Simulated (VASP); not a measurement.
## Zr3B: single point with r2SCAN

Zr3B:

```
Zr B
1.0
     0.00000    3.15940    3.15940
     3.15940    0.00000    3.15940
     3.15940    3.15940    0.00000
Zr B
3 1
Direct
  0.50000 0.50000 0.50000
  0.25000 0.25000 0.25000
  0.75000 0.75000 0.75000
  0.00000 0.00000 0.00000
```

The cell was built by a generator and needn't be a form met in nature.

| Item | Value |
| --- | --- |
| Program | VASP 6.6.1 |
| Task | single point |
| Functional | r2SCAN |
| Potentials or basis | VASP PAW PBE potentials, release 64 (Zr_sv, B) |
| Cutoff | 520 eV |
| k mesh | 6 × 6 × 6 |
| Occupations | gaussian, width 0.1 eV |
| Spin | no spin polarisation |
| Dipole correction | no |
| Further INCAR settings | ALGO = Normal; EDIFF = 1e-07; NBANDS = 28 |

```
Pressure               : 18.6 GPa
Band gap on the k mesh : none (metal or under the smearing width)
```

Levels at points of the mesh, in eV from the Fermi level:
```
           k point  band 16  band 17  band 18  band 19  band 20  band 21  band 22  band 23
(0.00, 0.00, 0.00)    -2.82    -2.82    -2.82     0.41     0.41     0.41     2.34     4.92
(0.50, 0.00, 0.00)    -3.27    -0.85    -0.85    -0.84     0.62     0.62     1.90     1.90
(0.50, 0.50, 0.00)    -1.23    -1.11    -1.11    -0.98    -0.68    -0.68     1.22     3.10
```

Run time: 89 s on 1 thread of Intel(R) Xeon(R) Platinum 8559C (Emerald Rapids), on a shared host, peak memory 0.22 GiB.

Caveat: so large a pressure means that the cell lies far from this level's equilibrium, or that cutoff or potentials fall short; the potentials were made for another functional, which shifts forces and pressure.
